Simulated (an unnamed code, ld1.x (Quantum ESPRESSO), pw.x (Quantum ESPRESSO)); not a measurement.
## Equation-of-state test of one TM potential (Mg)

```
Element                 : Mg
Generator               : ld1.x (Quantum ESPRESSO) 7.5
Type                    : norm-conserving Troullier–Martins (Kleinman–Bylander form)
Functional              : PBE
Relativity              : scalar-relativistic
Frozen core             : [Ne]
Valence charge          : 2
Reference configuration : 3s2 3p0
Partial waves           : 3p (bound, empty): rc 2.75 bohr; 3s (bound): rc 2.65 bohr
Local potential         : the s channel
Core correction         : none
```

Atomic tests: cutoffs needed: 6 Ry and 15 Ry (the cutoffs (Ry, on a coarse ladder) from which the occupation-weighted sum of valence levels, in a spherical-Bessel basis at the reference potential, stays within 10 and 1 mRy of its value at 400 Ry); ghost test: no extra level below or beside the all-electron valence levels (p, s, d, f tested) (spherical-Bessel basis up to 400 Ry, 20 bohr box); largest excitation error: +124 meV (all-electron minus pseudo) for 3s0 3p1, out of 5 test configurations.

Crystal test: bcc Mg in pw.x 7.5, no spin, 13³ k-points, Fermi–Dirac smearing 0.01 Ry, cutoffs 35/140 Ry. The reference is all-electron LAPW (unnamed code) with the same functional, mesh and smearing; V0 and B0 come from Birch–Murnaghan fits to the pressures at five volumes. Errors are pseudo minus all-electron; Δ is the rms difference of the E(V) curves that follow from these fits, minima aligned, over ±6 % about the mean V0. Mesh and smearing are coarse, so the numbers serve the comparison and aren't converged zero-temperature values; the lattice is a test structure that the element need not adopt.

All-electron: a0 = 3.583 Å (V0 = 22.99 Å³/atom), B0 = 34.7 GPa.

How far does the potential miss the all-electron equation of state?

mean pressure error (GPa): +1.13; a0 (Å): 3.620; a0 error (%): +1.04; B0 error (%): -3.7; Δ (meV/atom): 5.4. This is a poor potential for the solid.

| V (Å³/atom) | P all-electron (GPa) | P pseudo (GPa) |
| --- | --- | --- |
| 21.727 | 2.20 | 3.50 |
| 22.298 | 1.13 | 2.33 |
| 22.870 | 0.19 | 1.31 |
| 23.442 | -0.65 | 0.40 |
| 24.014 | -1.38 | -0.40 |

At the middle volume, how do free energy and pressure move when the wave cutoff is lowered (ecutrho kept at four times it)?

| cutoff (Ry) | shift of F (meV/atom) | shift of P (GPa) |
| --- | --- | --- |
| 16 | +7.7 | -0.08 |
| 21 | +2.1 | -0.03 |
| 28 | +0.6 | -0.00 |

The run at the middle volume (84 k-points, 8 iterations) took about 5.3 s on one core of a shared host (Neoverse-V1, 32 threads, 247 GiB, load 21).
